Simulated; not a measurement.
Computed with an electronic-structure code, DFT PBE, scalar-relativistic, plane waves, PAW. Cutoff 420 eV, Γ-centred meshes of about 0.25 Å⁻¹ or finer for metals and 0.3 Å⁻¹ for insulators (2π included), Gaussian smearing. No spin polarisation.

All energies are static (0 K, no zero-point motion).

Two forms of Zr4BeNb3 were relaxed alike.

A. Space group R-3m (No. 166), trigonal, a = 6.110 Å, c = 14.657 Å. Around Zr on a site of symmetry -3m lie 6 Nb at 3.01 Å and 6 Zr at 3.05 Å; Zr on a site of symmetry 2/m is surrounded by 2 Be at 3.01 Å, 4 Nb at 3.01 Å and 6 Zr at 3.05 Å; Be is surrounded by 6 Zr at 3.01 Å and 6 Nb at 3.05 Å; Nb has 6 Zr at 3.01 Å, 4 Nb at 3.05 Å and 2 Be at 3.05 Å.

B. Space group Im-3m (No. 229), cubic, a = 6.774 Å. Around Zr lie 2 Be at 2.93 Å, 6 Nb at 2.93 Å and 6 Zr at 3.39 Å; around Be lie 8 Zr at 2.93 Å and 6 Nb at 3.39 Å; around Nb lie 8 Zr at 2.93 Å, 2 Be at 3.39 Å and 4 Nb at 3.39 Å.

Question: Which would you expect to be lower, and how large is the difference?

Answer: B is lower, by 105 meV/atom. A has space group R-3m (No. 166), 19.7 Å³/atom and no gap on its mesh; B has space group Im-3m (No. 229), 19.4 Å³/atom and no gap. Counting all near atoms (those within 1.25 times the shortest distance at each site; a plus sign parts nearer from farther groups), A has Zr 12, Be 12, Nb 12 and B has Zr 8+6, Be 8+6, Nb 8+6. Even the lower one lies +0.15 eV/atom against the reference forms of the elements (uncorrected), so neither is stable at this level. Both come from trial cells of a structure search, whose lowest cell (P4/mmm, 19.2 Å³/atom) lies 58 meV/atom below the lower of the two.

Trial moments fell under 0.15 μB along the way in R-3m and Im-3m; another start might hold them. Cells relaxed within their symmetry can be saddle points. Some structure types and database cells were kept out of the candidates from the start, so a known form may be missing.

Wall time of the runs with 8 atoms in the input, where recorded: PBE single point (2 runs), 22 to 77 s each; PBE cell relaxation (3 runs), 38 s to 2.7 min each. They ran on one thread of Arm Neoverse V1. Launch command: `dft run input.yaml --threads 1 --pin off --max-ram 2560MiB --backend cpu --events-out ev --progress --plain --runs-dir out`. The times give a sense of scale, and aren't a controlled comparison. The hosts were shared with other jobs. The program was a development build.
